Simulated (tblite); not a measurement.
# How the settings of tblite move a run on Sn

Simulated with tblite 0.8.0. This is a test of settings. The cell was built from a prototype and was relaxed with r2SCAN in plane waves (unnamed code). Not every such cell is a known phase. All runs are without spin polarisation.

The symmetry is Fd-3m (No. 227, cubic); a = 6.569 Å in the conventional setting, 35.43 Å³ an atom. Sn is surrounded by 4 Sn at 2.84 Å.

The base run uses GFN2-xTB on a cluster of 64 atoms.

```python
import json
from ase import Atoms
from ase.build import make_supercell
from ase.units import Bohr, GPa, Hartree
from tblite.interface import Calculator

atoms = Atoms(['Sn', 'Sn'],
              cell=[[0.0, 3.28445978, 3.28445978], [3.28445978, 0.0, 3.28445978], [3.28445978, 3.28445978, 0.0]],
              scaled_positions=[[0.0, 0.0, 0.0], [0.25, 0.25, 0.25]],
              pbc=True)
cluster = make_supercell(atoms, [[-2, 2, 2], [2, -2, 2], [2, 2, -2]])
calc = Calculator('GFN2-xTB', cluster.numbers, cluster.positions / Bohr, lattice=cluster.cell[:] / Bohr, periodic=cluster.pbc)
calc.set('temperature', 0.02 / Hartree)
calc.set('max-iter', 150)
res = calc.singlepoint()
levels = res.get('orbital-energies') * Hartree
nv = round(res.get('orbital-occupations').sum() / 2)
cells = len(cluster) // len(atoms)
out = {'energy_per_cell': res.get('energy') * Hartree / cells, 'homo': levels[nv - 1], 'lumo': levels[nv],
       'stress': (-res.get('virial') * Hartree / cluster.get_volume() / GPa).tolist(), 'charges': res.get('charges')[:len(atoms)].tolist(), 'electrons': 2 * nv / cells}
json.dump(out, open('results.json', 'w'))
for key, value in out.items():
    print(key, value)
```

Command: `python run.py`. It took 3.6 s on 1 thread of Arm Neoverse V2, with other jobs on the host, peak memory 0.14 GiB.

It converged with no gap at the points read and a pressure of -1.52 GPa (positive in compression). xTB was fitted to molecules, so gaps, charges and pressures of solids can be far off.

Each further run moved one setting: method (Hamiltonian); mixer-damping (damping of the charge mixer); accuracy (scale of the thresholds); charge (charge of the whole cluster); cluster (size of the cluster in conventional cells). Changes are from the base run, which isn't itself converged in every setting; energies of another Hamiltonian, functional, basis or charge aren't compared, and those at a high electronic temperature are mostly its entropy term.

```tsv
setting	how it ended	gap change (eV)	energy change (meV/atom)	pressure change (GPa)	time (s)
method = IPEA1-xTB	converged	0.00	–	6.89	3.3
mixer-damping = 0.1	converged	0.00	0.0	0.00	3.6
accuracy = 10.0	converged	0.00	0.0	0.00	3
charge = 2.0 (poor on purpose)	converged	–	–	–	3.7
cluster = 1x1x1 (poor on purpose)	converged	0.00	369.9	6.09	0.86
```

mixer-damping = 0.1 changes nothing that matters here. accuracy = 10.0 changes nothing that matters here.

The runs are scalar-relativistic, without spin-orbit coupling.
